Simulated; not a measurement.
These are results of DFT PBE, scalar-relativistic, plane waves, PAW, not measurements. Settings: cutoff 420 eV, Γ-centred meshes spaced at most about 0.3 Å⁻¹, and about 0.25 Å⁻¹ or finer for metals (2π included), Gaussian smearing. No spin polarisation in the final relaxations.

Temperature and zero-point effects are left out. All come from trial cells, and lower structures may exist.

**Question.** Order these relaxed structures of Si by energy, lowest first, with the energy over the lowest of them.
A.

```xyz
8
Lattice="-3.3395 3.3395 3.2610 3.3395 -3.3395 3.2610 3.3395 3.3395 -3.2610" Properties=species:S:1:pos:R:3 pbc="T T T"
Si    0.6437    1.0056    1.5746
Si    2.6959    2.3340   -1.6863
Si    2.3340    0.6437   -0.0558
Si    1.0056    2.6959    3.2051
Si    2.6959   -1.0056    3.3168
Si    0.6437    4.3451    0.0558
Si    1.0056   -0.6437    4.9473
Si    2.3340    3.9832    1.6863
```

B.

```xyz
8
Lattice="3.6915 0.0000 0.0000 0.0000 6.1151 0.0000 0.0000 0.0000 6.5964" Properties=species:S:1:pos:R:3 pbc="T T T"
Si    0.4831    3.4583    1.0293
Si    0.4831    5.7143    4.3275
Si    2.3288    0.4008    5.5670
Si    1.3627    5.7143    1.0293
Si    3.2084    0.4008    2.2689
Si    3.2084    2.6567    5.5670
Si    2.3288    2.6567    2.2689
Si    1.3627    3.4583    4.3275
```

C.

```xyz
2
Lattice="-1.6402 1.7349 3.0936 1.6402 -1.7349 3.0936 1.6402 1.7349 -3.0936" Properties=species:S:1:pos:R:3 pbc="T T T"
Si    0.0000    1.7349    1.9096
Si    1.6402    0.0000    1.1840
```

D.

```xyz
6
Lattice="6.0575 0.0000 0.0000 -3.0288 5.2460 0.0000 0.0000 0.0000 3.7621" Properties=species:S:1:pos:R:3 pbc="T T T"
Si    1.8725    3.2432    0.6270
Si    2.3126    0.0000    1.8810
Si   -1.1563    2.0027    3.1350
Si   -1.8725    3.2432    1.2540
Si    1.1563    2.0027    2.5080
Si    3.7450    0.0000    0.0000
```

**Answer.** D (0 meV/atom), A (12 meV/atom), B (118 meV/atom), C (134 meV/atom). Forms: D P6_122; A I4_1/a; B Pccn; C Immm. Counting all near atoms (those within 1.25 times the shortest such distance or 1.15 times the sum of covalent radii): D has Si 4; A has Si 4; B has Si 4; C has Si 5.

The k mesh leaves some 4 meV/atom of noise in the energy of each metallic cell. Cells relaxed within their symmetry can be saddle points. The part of the Crystallography Open Database at hand lists Si in space groups No. 64, 74, 164, 191, 194 and others; no cell shown has one of them. Some types were kept out of the candidates beforehand, so the set may lack a known form.

Timing: 4 of the runs behind this (PBE cell relaxation; inputs of 2 to 8 atoms) took 79 s to 9.1 min of wall time each, on one thread of AMD EPYC (Zen 3) or Intel Xeon at 2.5 GHz (Skylake/Cascade Lake). Launch command: `dft run input.yaml --threads 1 --pin off --max-ram 2560MiB --backend cpu --events-out ev --progress --plain --runs-dir out`. The hosts were shared, so the times are rough. The program was a development build.
